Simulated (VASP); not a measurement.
**VASP 6.6.1 run: CuCl**

INCAR

```
EDIFF = 1E-7
PREC = Accurate
NELM = 85
SIGMA = 0.02
ENCUT = 520
LASPH = .TRUE.
LWAVE = .FALSE.
LCHARG = .FALSE.
NBANDS = 16
LREAL = .FALSE.
IBRION = -1
ISMEAR = -1
GGA = PE
ISIF = 2
NSW = 0
```

KPOINTS

```
KPOINTS created by Atomic Simulation Environment
0
Gamma
6 6 6
0 0 0
```

POSCAR

```
Cu Cl
 1.0000000000000000
     0.0000000000000000    2.6787561796000001    2.6787561796000001
     2.7323313032000001    0.0000000000000000    2.6787561796000001
     2.7323313032000001    2.6787561796000001    0.0000000000000000
 Cu  Cl
   1   1
Cartesian
  0.0000000000000000  0.0000000000000000  0.0000000000000000
  1.3661656516000000  1.3393780897999998  1.3393780897999998
```

The recommended PBE PAW datasets give the neutral cell 18 valence electrons.

Command

```
mpirun -np 1 vasp_std
```

Task: How does this run end, and what does it give?

Result: It converged. Results: gap between bands v and c on the k mesh 0.56 eV; least direct gap on the k mesh 0.56 eV; pressure 1.0 GPa. Band v is the last that the valence electrons fill when counted band by band, and c is the next.

OSZICAR

```
N       E                     dE             d eps       ncg     rms          rms(c)
DAV:   1     0.112496284653E+03    0.11250E+03   -0.85537E+03   976   0.137E+03
DAV:   2     0.254857433936E+01   -0.10995E+03   -0.99810E+02  1040   0.261E+02
DAV:   3    -0.634335065131E+01   -0.88919E+01   -0.87676E+01  1320   0.767E+01
DAV:   4    -0.654428605604E+01   -0.20094E+00   -0.20080E+00  1120   0.114E+01
DAV:   5    -0.655188810552E+01   -0.76020E-02   -0.76011E-02  1432   0.239E+00    0.540E+00
DAV:   6    -0.642111685258E+01    0.13077E+00   -0.14303E+00  1152   0.322E+01    0.315E+00
DAV:   7    -0.634064109646E+01    0.80476E-01   -0.46027E-01  1032   0.179E+01    0.186E+00
DAV:   8    -0.633898897869E+01    0.16521E-02   -0.13887E-02  1472   0.117E+00    0.694E-01
DAV:   9    -0.633885124315E+01    0.13774E-03   -0.30554E-03  1328   0.145E+00    0.625E-02
DAV:  10    -0.633890053675E+01   -0.49294E-04   -0.44040E-04  1496   0.394E-01    0.337E-02
DAV:  11    -0.633895222480E+01   -0.51688E-04   -0.93226E-05  1288   0.116E-01    0.151E-02
DAV:  12    -0.633895054256E+01    0.16822E-05   -0.46845E-06  1504   0.296E-02    0.824E-03
DAV:  13    -0.633895071857E+01   -0.17601E-06   -0.17007E-06  1544   0.208E-02    0.297E-03
DAV:  14    -0.633895076885E+01   -0.50281E-07   -0.99374E-08   960   0.580E-03
   1 F= -.63389508E+01 E0= -.63389508E+01  d E =-.789123E-08
```

Standard output (part)

```
POSCAR found type information on POSCAR CuCl
 POSCAR found :  2 types and       2 ions
 LDA part: xc-table for (Slater+PW92), standard interpolation
 POSCAR, INCAR and KPOINTS ok, starting setup
 WAVECAR not read
 entering main loop
```

On sound settings PBE gives a gap of 0.56 eV on its mesh and a pressure of 1.0 GPa for the intended cell.

The VASP run behind this (2 atoms in its input) took 13 s of wall time on one MPI rank of Intel Xeon Platinum 8488C. The host was shared with other jobs.
